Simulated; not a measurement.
Computed with an electronic-structure code, DFT PBE, scalar-relativistic, plane waves, PAW. Cutoff 420 eV, Γ-centred meshes of about 0.25 Å⁻¹ or finer for metals and 0.3 Å⁻¹ for insulators (2π included), Gaussian smearing. These runs have no spin polarisation.

These are static total energies at zero pressure.

Two relaxed structures of AgRhF4:

1.

```cif
data_structure
_symmetry_space_group_name_H-M 'Cmmm'
_symmetry_Int_Tables_number 65
_cell_length_a 7.5203
_cell_length_b 7.9806
_cell_length_c 3.1590
_cell_angle_alpha 90.000
_cell_angle_beta 90.000
_cell_angle_gamma 90.000
_cell_volume 189.59
loop_
_atom_site_label
_atom_site_type_symbol
_atom_site_symmetry_multiplicity
_atom_site_Wyckoff_symbol
_atom_site_fract_x
_atom_site_fract_y
_atom_site_fract_z
_atom_site_occupancy
Ag1 Ag 2 d 0.00000 0.00000 0.50000 1
Rh1 Rh 2 b 0.50000 0.00000 0.00000 1
F1 F 4 g 0.76573 0.00000 0.00000 1
F2 F 4 j 0.50000 0.83966 0.50000 1
```

2.

```cif
data_structure
_symmetry_space_group_name_H-M 'Cmmm'
_symmetry_Int_Tables_number 65
_cell_length_a 5.1565
_cell_length_b 5.9829
_cell_length_c 6.4585
_cell_angle_alpha 90.000
_cell_angle_beta 90.000
_cell_angle_gamma 90.000
_cell_volume 199.25
loop_
_atom_site_label
_atom_site_type_symbol
_atom_site_symmetry_multiplicity
_atom_site_Wyckoff_symbol
_atom_site_fract_x
_atom_site_fract_y
_atom_site_fract_z
_atom_site_occupancy
Ag1 Ag 2 d 0.00000 0.00000 0.50000 1
Rh1 Rh 2 b 0.50000 0.00000 0.00000 1
F1 F 4 e 0.25000 0.75000 0.00000 1
F2 F 4 l 0.50000 0.00000 0.69379 1
```

Question: Which is lower in energy, and by how much?

Answer: Cell 1 is lower, by 177 meV/atom. Cell 1 has Ag and Rh ordered on rutile sites, space group Cmmm (No. 65), 15.8 Å³/atom and a gap of 0.71 eV on its mesh; cell 2 has space group Cmmm (No. 65), 16.6 Å³/atom and no gap. Counting F atoms around Ag and Rh (those within 1.25 times the shortest such distance or 1.15 times the sum of covalent radii; a plus sign parts nearer from farther groups; the shortest distance is added where it is long for a bond), cell 1 has Ag 4+2, Rh 6 and cell 2 has Ag 4+4 from 2.9 Å, Rh 6. The denser one is the lower, and pressure would at first widen the difference. In cell 1, Ag is surrounded by 4 F at 2.37 Å and 2 F at 2.71 Å; Rh is surrounded by 6 F at 2.00–2.03 Å; F on a site of symmetry 2mm is surrounded by 1 Rh at 2.00 Å and 2 Ag at 2.37 Å; 1 more site not described. In cell 2, Ag has 4 F at 2.87 Å and 4 F at 3.24 Å (long contacts); Rh is surrounded by 6 F at 1.97–1.98 Å; F on a site of symmetry 2/m is surrounded by 2 Rh at 1.97 Å; 1 more site not described. Both come from trial cells of a structure search.

Weakly bound directions are ill-defined at this level, which has no dispersion term (Cmmm at 16.6 Å³/atom), and this can change margins and order among such cells. Kohn–Sham gaps at this level usually fall short of measured ones. Trial moments fell under 0.15 μB along the way in Cmmm; another start might hold them. With atoms moved at random, cell 1 came back. Cell 2 had no clear such test and can be a saddle point.

Wall times, where recorded: PBE cell relaxation (3 runs, 6 atoms), 70 s to 2.7 min each on one thread; PBE phonon run, 8.4 min on 3 threads. They ran on Arm Neoverse V1. Launch command of the longest: `dft run input.yaml --threads 3 --pin off --max-ram 7680MiB --backend cpu --events-out ev --progress --plain --runs-dir out`. This isn't a like-for-like benchmark. The hosts were shared, and the program was a development build.
